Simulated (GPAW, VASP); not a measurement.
This is a calculation of CrTe2 for VASP 6.6.1. The cell was built by a generator and isn't the measured one.

Contents of INCAR:

```
SYSTEM = CrTe2
PREC = Accurate
ENCUT = 520
EDIFF = 1E-6
ISMEAR = 0
SIGMA = 0.05
LREAL = .False.
LASPH = .True.
NELM = 150
ALGO = Normal
ISIF = 2
LWAVE = .False.
LCHARG = .False.
ISPIN = 2
MAGMOM = 3 -3 0 0 0 0
LORBIT = 11
LMAXMIX = 4
LDAU = .True.
LDAUTYPE = 2
LDAUL = 2 -1
LDAUU = 8 0
LDAUJ = 0 0
LDAUPRINT = 1
GGA = CA
NBANDS = 37
```

The input KPOINTS:

```
regular mesh
0
Gamma
  5 3 3
  0 0 0
```

Contents of POSCAR:

```
CrTe2
1.0
    1.9387870400      3.3580776600      0.0000000000
   -5.8163611200      3.3580776600      0.0000000000
    0.0000000000      0.0000000000      6.2553317700
Cr Te
2 4
Direct
    0.0000000000      0.0000000000      0.0000000000
    0.5000000000      0.5000000000      0.0000000000
    0.5000000000      0.1666666667      0.2520000000
    0.0000000000      0.6666666667      0.2520000000
    0.5000000000      0.8333333333      0.7480000000
    0.0000000000      0.3333333333      0.7480000000
```

Potentials or basis: VASP PAW LDA potentials, release 64 (Cr_pv, Te).

Launch:

```bash
$ cat potpaw_LDA.64/Cr_pv/POTCAR potpaw_LDA.64/Te/POTCAR > POTCAR
$ mpirun -np 1 vasp_std > vasp.out
```

Question: Set up the same calculation for GPAW 26.7.0 (ASE script). Potentials or basis there: the program's PAW data sets (release 1.2.1) made for this functional, cutoff 600 eV.

Answer: As run (cutoffs and basis follow the program's own potentials, and thresholds, step limits or extra output files can differ):

run.py

```python
from ase.dft.bandgap import bandgap
from ase.io import read, write
from ase.units import GPa
from gpaw import GPAW, PW

atoms = read('CrTe2.xyz')
atoms.set_initial_magnetic_moments([3.0, -3.0, 0.0, 0.0, 0.0, 0.0])

calc = GPAW(mode=PW(600),
            xc='LDA',
            kpts={'size': (5, 3, 3), 'gamma': True},
            occupations={'name': 'methfessel-paxton', 'order': 0, 'width': 0.05},
            setups={'Cr': ':d,8.0'},
            nbands=36,
            convergence={'density': 1e-05, 'energy': 1e-05},
            maxiter=150,
            txt='gpaw.txt')
atoms.calc = calc
energy = atoms.get_potential_energy()
forces = atoms.get_forces()
stress = atoms.get_stress()
calc.write('gs.gpw')
write('result.traj', atoms)
print(f'Energy: {energy:.6f} eV')
print('Forces (eV/A):')
print(forces.round(4))
print('Stress (GPa):', (stress / GPa).round(3))
print('Moments:', calc.get_magnetic_moments().round(3))
print('Fermi level:', round(calc.get_fermi_level(), 4), 'eV')
print(f'Gap: {bandgap(calc)[0]:.4f} eV, direct: {bandgap(calc, direct=True)[0]:.4f} eV')
```

CrTe2.xyz

```xyz
6
Lattice="1.9387870404 3.3580776590 0.0000000000 -5.8163611211 3.3580776590 0.0000000000 0.0000000000 0.0000000000 6.2553317700" Properties=species:S:1:pos:R:3 pbc="T T T"
Cr     0.0000000000      0.0000000000      0.0000000000
Cr    -1.9387870404      3.3580776590      0.0000000000
Te    -0.0000000002      2.2387184394      1.5763436060
Te    -3.8775740809      2.2387184394      1.5763436060
Te    -3.8775740805      4.4774368786      4.6789881640
Te    -1.9387870402      1.1193592196      4.6789881640
```

Potentials or basis: the program's PAW data sets (release 1.2.1) made for this functional, pw.

Launch:

```bash
$ OMP_NUM_THREADS=1 python run.py
```

Both were run:

|  | VASP | GPAW |
| --- | --- | --- |
| Pressure | 0.2 GPa | 0.7 GPa |
| Net moment | 0.00 μB per cell | 0.00 μB per cell |

The potentials hold 48 and 36 valence electrons a cell.

The two programs' LDA may be different fits to the electron gas.

The magnetic state is the one that the start led to; the real crystal's order can differ.

How U acts hangs on each program's projectors.

Pressure is positive in compression.

Wall times: LDA+U single point in GPAW, 4.4 min on one thread of Arm Neoverse V2. Each time covers all that its run computed. The hosts were shared, so the times are rough.
